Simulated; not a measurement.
## Notes on LaBi$_{2}$Au

```yaml
crystal:
  lattice:
    - [4.63756, -0.01888, -0.02132]
    - [-0.01888, 4.59344, 0.05689]
    - [-0.04581, 0.12227, 9.61230]
  atoms:
    - { symbol: Bi, position: [0.25983, 0.24981, 0.83162] }
    - { symbol: Bi, position: [0.76903, 0.76184, 0.17687] }
    - { symbol: La, position: [0.75221, 0.75641, 0.76304] }
    - { symbol: La, position: [0.24094, 0.25599, 0.23247] }
    - { symbol: Bi, position: [0.74328, 0.24968, 0.48144] }
    - { symbol: Bi, position: [0.25242, 0.75036, 0.50268] }
    - { symbol: Au, position: [0.72838, 0.24993, 0.01503] }
    - { symbol: Au, position: [0.22326, 0.77339, 0.99433] }
```

Level: BLYP, no spin polarisation; 420 eV; 4×4×2 (shifted by 0.5, 0.5, 0 steps) mesh; fermi-dirac occupations (width 0.026 eV); the program, fixed geometry.

Question: Is it stable against the elements?

Answer: -0.34 eV an atom against the elements' usual phases (free molecules for gases, crystals otherwise, with no correction for O₂ or N₂), so it is bound against them; other compounds may still compete. Relaxing would lower it.

Question: Which element gives electrons and which takes them?

Answer: Bader charges in e: La +1.33, Bi -0.49 to -0.04, Au -0.76. In the mean La gives up most and Au takes most.

Question: What happens at the Fermi level?

Answer: It is a metal, with about 2.7 states/eV a cell as the mean within 0.25 eV of the Fermi level, mostly Bi p (51 %) and La d (23 %).

Question: What do density and ELF say about some of the short contacts?

Answer: Bi–Au at 2.66 Å: least valence density 0.45 e/Å³ and ELF 0.31 there. La–Au at 3.09 Å: least valence density 0.23 e/Å³ and ELF 0.19 there. La–Bi at 3.19 Å: least valence density 0.20 e/Å³ and ELF 0.20 there. Both are smooth PAW fields, read partly inside the augmentation spheres.

Origin: a strained cell with displaced atoms, so it need not be a known compound. Caveats: the k mesh is coarse if the cell is a metal; atoms or cell far from equilibrium; forces of this functional can be a tenth off on these datasets; f levels without a U or exact exchange are poorly placed.

The run behind this (8 atoms in its input) took 84 s on 2 threads (processor not recorded). The command was `dft run input.yaml --threads 2 --pin off --max-ram 2560MiB --backend cpu --events-out ev --progress --plain --runs-dir out`. The program was a development build.
